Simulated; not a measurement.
**Two states of KCoF₃**

```
F K Co
1.0
     4.36974   -0.00189    0.02241
    -0.00189    4.20890    0.02972
     0.02241    0.02972    4.19461
F K Co
3 1 1
Direct
  0.54149 0.96963 0.98086
  0.99482 0.56042 0.98359
  0.05584 0.98678 0.49182
  0.50150 0.50651 0.56634
  0.98924 0.02938 0.97287
```

Single point with PBE. Cutoff 420 eV, PAW datasets, 4×4×4 (shifted by 0.5, 0, 0.5 steps) k mesh, gaussian filling (width 0.0507 eV).

State A: no moments (no spin polarisation). State B: Co5 up (collinear spin).

Question: Which state is lower, and how do they differ?

Answer: State B is lower by 230.7 meV an atom at zero smearing; in free energy at this smearing B lies -230.0 meV an atom from A.

```
state  free energy (meV/atom)  largest moment in a small sphere (μB)  net moment (μB/cell)  gap on mesh (eV)  pressure (GPa)  largest force (eV/Å)
    A                   230.0                                   0.00                  0.00             metal            -6.9                  0.93
    B                     0.0                                   2.51                  3.00              0.44            -2.4                  1.41
```

Origin: a cell with some sites substituted, so it need not be a known compound. Caveats: an odd or shifted mesh can miss the band edges, so this level's true gap may be smaller; gaps of Fe, Co and Ni magnets come out low on these datasets; odd electron count without spin polarisation, so a magnetic state may lie lower; the Fermi level lies in a narrow band between gaps, which spin or distortion may split; the k mesh is coarse if the cell is a metal.

Time and hardware: of two timed runs behind this (inputs of 5 atoms), the shorter needed 5.3 s of wall time and the longer 12 s, on one thread of AMD EPYC 9R14 (Zen 4). Launch command: `dft run input.yaml --threads 1 --pin off --max-ram 2560MiB --backend cpu --events-out ev --progress --plain --runs-dir out`. The hosts were shared with other jobs. The program was a development build.
